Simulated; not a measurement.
A free-standing 2H monolayer of ZrO2, relaxed with r2SCAN. The sheet's in-plane cell has a = 3.131 Å, b = 3.131 Å (γ = 120.0°), and its outermost atoms lie 2.31 Å apart along the normal. Around Zr lie 6 O at 2.15 Å; around O lie 3 Zr at 2.15 Å.

The axes x, y and z are those of this cell:
```xyz
3
Lattice="3.1309 0.0000 0.0000 -1.5654 2.7114 0.0000 0.0000 0.0000 29.6913" Properties=species:S:1:pos:R:3 pbc="T T F"
Zr    0.0000    1.8076    9.0000
O     1.5654    0.9038   10.1559
O     1.5654    0.9038    7.8441
```
Two periodic directions, a and b.

Unstrained: The PBE gap is indirect, 1.721 eV (k = (0.156, 0.161, 0) to Γ–K (0.80 of the way from Γ)), below the direct gap of 1.838 eV at Γ–K (0.70 of the way from Γ). With r2SCAN the valence top lies at k = (0.156, 0.161, 0) and the conduction bottom at Γ–K (0.80 of the way from Γ), 2.129 eV higher; the smallest vertical gap, at Γ–K (0.70 of the way from Γ), is 2.259 eV. HSE06 gives an indirect gap of 3.153 eV, from k = (0.156, 0.161, 0) to Γ–K (0.80 of the way from Γ); the least direct gap is 3.301 eV at Γ–K (0.70 of the way from Γ). Meshes: PBE 12×12×1, r2SCAN 12×12×1, HSE06 6×6×1. Strains are changes of length per length. After each strain the atoms were relaxed again with r2SCAN within the symmetry that the strain leaves, so tilts or polar shifts that break it weren't tested; points keep the names that they have in the unstrained zone. The calculation is spin-unpolarised, and the structure need not be a phase that has been made.

Question: Estimate what uniaxial +1.0 % along y, other directions held does to the gap.

Answer: PBE: the gap goes from 1.721 to 1.679 eV (-0.042 eV); the edges go from (0.156, 0.161, 0) → Γ–K (0.80) to (0.323, -1/6, 0) → (0.266, 0.276, 0). r2SCAN: the gap goes from 2.129 to 2.083 eV (-0.046 eV); the edges go from (0.156, 0.161, 0) → Γ–K (0.80) to (0.323, -1/6, 0) → (0.266, 0.276, 0). HSE06: the gap goes from 3.153 to 3.108 eV (-0.045 eV); the edges go from (0.156, 0.161, 0) → Γ–K (0.80) to (0.323, -1/6, 0) → (0.266, 0.276, 0). The r2SCAN energy rises by 1.5 meV an atom.

Question: Estimate what uniaxial +1.0 % along x, other directions held does to the gap.

Answer: PBE: the gap goes from 1.721 to 1.679 eV (-0.042 eV); the edges go from (0.156, 0.161, 0) → Γ–K (0.80) to (0.156, 1/6, 0) → Γ–K (0.81). r2SCAN: the gap goes from 2.129 to 2.083 eV (-0.046 eV); the edges go from (0.156, 0.161, 0) → Γ–K (0.80) to (0.156, 1/6, 0) → Γ–K (0.81). HSE06: the gap goes from 3.153 to 3.108 eV (-0.045 eV); the edges go from (0.156, 0.161, 0) → Γ–K (0.80) to (0.156, 1/6, 0) → Γ–K (0.81). The r2SCAN energy rises by 1.5 meV an atom.

Question: Estimate what in-plane biaxial -5.0 % does to the gap.

Answer: PBE: the gap goes from 1.721 to 2.000 eV (+0.279 eV); the edges go from (0.156, 0.161, 0) → Γ–K (0.80) to Γ–K (0.47) → Γ–K (0.70). r2SCAN: the gap goes from 2.129 to 2.421 eV (+0.292 eV); the edges go from (0.156, 0.161, 0) → Γ–K (0.80) to Γ–K (0.47) → Γ–K (0.70). HSE06: the gap goes from 3.153 to 3.421 eV (+0.268 eV); the edges go from (0.156, 0.161, 0) → Γ–K (0.80) to Γ–K (0.47) → Γ–K (0.70). The r2SCAN energy rises by 119.0 meV an atom.

Question: Apply in-plane biaxial +5.0 %. How far does the gap move, against the unstrained cell?

Answer: PBE: the gap goes from 1.721 to 1.273 eV (-0.448 eV); the edges go from (0.156, 0.161, 0) → Γ–K (0.80) to (0.156, 1/6, 0) → K. r2SCAN: the gap goes from 2.129 to 1.649 eV (-0.480 eV); the edges go from (0.156, 0.161, 0) → Γ–K (0.80) to (0.156, 1/6, 0) → K. HSE06: the gap goes from 3.153 to 2.671 eV (-0.482 eV); the edges go from (0.156, 0.161, 0) → Γ–K (0.80) to (0.156, 1/6, 0) → K. The r2SCAN energy rises by 100.5 meV an atom.

Where an edge lies off the special points, it is a point of the mesh or the k point where a search put PBE's edge or least direct gap, reused for the other functionals, whose own edges may lie a little apart.

Coordinates of k points refer to the reciprocal vectors of the primitive cell of the runs.

The meshes of the hybrids are coarse, so their gaps aren't converged to the digits shown.

For some runs the program warns that the potential is rough where the density is thin, which bears on empty states near the vacuum.

Wall-clock times with 3 atoms in the input: PBE single point (5 runs), 2.5 to 5.5 s each; r2SCAN single point (5 runs), 6.5 to 13 s each; HSE06 single point (5 runs), 48 to 88 s each. They ran on 4 threads of Arm Neoverse V2. Launch command: `dft run input.yaml --threads 4 --pin off --max-ram 5529MiB --backend cpu --events-out ev --progress --plain --runs-dir out`. This isn't a like-for-like benchmark. The hosts were shared, and the program was a development build.
